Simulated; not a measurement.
SrVO3: single run

The command:

```bash
dft run input.yaml --threads 1 --pin off --max-ram 2560MiB --backend cpu --events-out ev --progress --plain --runs-dir out
```

The input file (plane waves):

```yaml
crystal:
  lattice:
    - [3.79348402, 0.0, 0.0]
    - [0.0, 3.79348402, 0.0]
    - [0.0, 0.0, 3.79348402]
  atoms:
    - { symbol: V, position: [0.0, 0.0, 0.0] }
    - { symbol: O, position: [0.5, 0.0, 0.0] }
    - { symbol: O, position: [0.0, 0.5, 0.0] }
    - { symbol: O, position: [0.0, 0.0, 0.5] }
    - { symbol: Sr, position: [0.5, 0.5, 0.5] }
kpoints:
  mp_grid: { grid: [5, 5, 5], shift: [0, 0, 0], kspacing: 0.3 }
magnetization:
  spin_polarized: true
scf:
  occupations: { method: fermi_dirac }
  max_iter: 80
hamiltonian:
  pseudopotentials: { kind: paw }
  xc: r2scan
basis:
  ecutwfc: 500
output:
  forces: true
  stress: true
  eigenvalues: true
```

Origin of the cell: a known structure type with other elements, at an estimated volume, so it need not be a known compound.

Output:

```
Error: invalid value for `kpoints.mp_grid.kspacing`: mutually exclusive with `grid` — set one or the other
```

**Question.** Why did it fail?

**Answer.** It holds a mesh and a spacing together: `kpoints.mp_grid.kspacing` typed as 0.3. The input was rejected before any iteration.

Timing: the run behind this (5 atoms in its input) lasted 0.16 s of wall time on one thread of Intel Xeon 6975P-C (Granite Rapids). The host was shared with other jobs. The program was a development build.
